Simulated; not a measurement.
# Cs2AgInBr6: the cell at several levels of theory

The task here is to estimate one member of a computed series from the others.

Program: an electronic-structure code. PAW datasets, plane waves, zero pressure. Computed, not measured; no magnetism was allowed, and the structure may never have been made.

## Starting point

The symmetry is Fm-3m (No. 225, cubic); a = 10.527 Å in the conventional setting, 29.16 Å³ an atom. Cs has 12 Br at 3.72 Å; Ag has 6 Br at 2.65 Å; In has 6 Br at 2.61 Å; Br has 1 In at 2.61 Å and 1 Ag at 2.65 Å and 4 Cs at 3.72 Å.

The structure in full:

```
Cs Ag In Br
1.0
     0.00000    5.26329    5.26329
     5.26329    0.00000    5.26329
     5.26329    5.26329    0.00000
Cs Ag In Br
2 1 1 6
Direct
  0.25000 0.25000 0.25000
  0.75000 0.75000 0.75000
  0.00000 0.00000 0.00000
  0.50000 0.50000 0.50000
  0.25214 0.74786 0.74786
  0.25214 0.74786 0.25214
  0.74786 0.25214 0.74786
  0.74786 0.25214 0.25214
  0.74786 0.74786 0.25214
  0.25214 0.25214 0.74786
```

Set-up of the first run:

File input.yaml:

```yaml
crystal:
  lattice:
    - [0.0, 5.26329469, 5.26329469]
    - [5.26329469, 0.0, 5.26329469]
    - [5.26329469, 5.26329469, 0.0]
  atoms:
    - { symbol: Cs, position: [0.25, 0.25, 0.25] }
    - { symbol: Cs, position: [0.75, 0.75, 0.75] }
    - { symbol: Ag, position: [0.0, 0.0, 0.0] }
    - { symbol: In, position: [0.5, 0.5, 0.5] }
    - { symbol: Br, position: [0.2521445051, 0.7478554949, 0.7478554949] }
    - { symbol: Br, position: [0.2521445051, 0.7478554949, 0.2521445051] }
    - { symbol: Br, position: [0.7478554949, 0.2521445051, 0.7478554949] }
    - { symbol: Br, position: [0.7478554949, 0.2521445051, 0.2521445051] }
    - { symbol: Br, position: [0.7478554949, 0.7478554949, 0.2521445051] }
    - { symbol: Br, position: [0.2521445051, 0.2521445051, 0.7478554949] }
kpoints:
  mp_grid: { grid: [4, 4, 4] }
hamiltonian:
  xc: pbe
  pseudopotentials: { paw: { folder: soft_1 } }
scf:
  occupations: { method: fermi_dirac, width: 0.02 }
relax:
  f_tol: 0.005
  cell: {}
output:
  write_density: true
  write_potential: true
  elf: true
  volumetric_format: npy
```

The run is started by

```
> dft run input.yaml --threads 4 --pin off --max-ram 7372MiB --backend cpu --events-out ev --progress --plain --runs-dir out
```

Steps of the session up to this table: Relaxation with PBE; r2SCAN: cell and atoms; PBEsol: cell and atoms; Relaxing with LDA.

One table of the session follows, with a row left open; its other results are not shown here.

```
 level   a (Å)  volume (Å³/atom)
   PBE  11.213            35.242
r2SCAN       ?                 ?
PBEsol  10.914            32.501
   LDA  10.724            30.830
```

Q: Estimate the row for r2SCAN from the others.

**Answer.** a (Å): 11.068; volume (Å³/atom): 33.898. In the column «a (Å)» it lies between PBEsol (10.914) and PBE (11.213).

From the start to the first minimum the volume moved by +20.9 %. LDA gives the smallest cell and PBE the largest; they differ by 14.3 % in volume, a mean of 4.6 % in length.

To keep in mind: Warnings in the runs' records: pseudo functional mismatch.

Wall-clock times with 10 atoms in the input: PBEsol relaxation, 18 s; LDA relaxation, 19 s; PBE relaxation, 20 s; r2SCAN relaxation, 34 s. They ran on 4 threads of Intel Xeon Platinum 8375C (Ice Lake). This isn't a like-for-like benchmark. The hosts were shared, and the program was a development build.
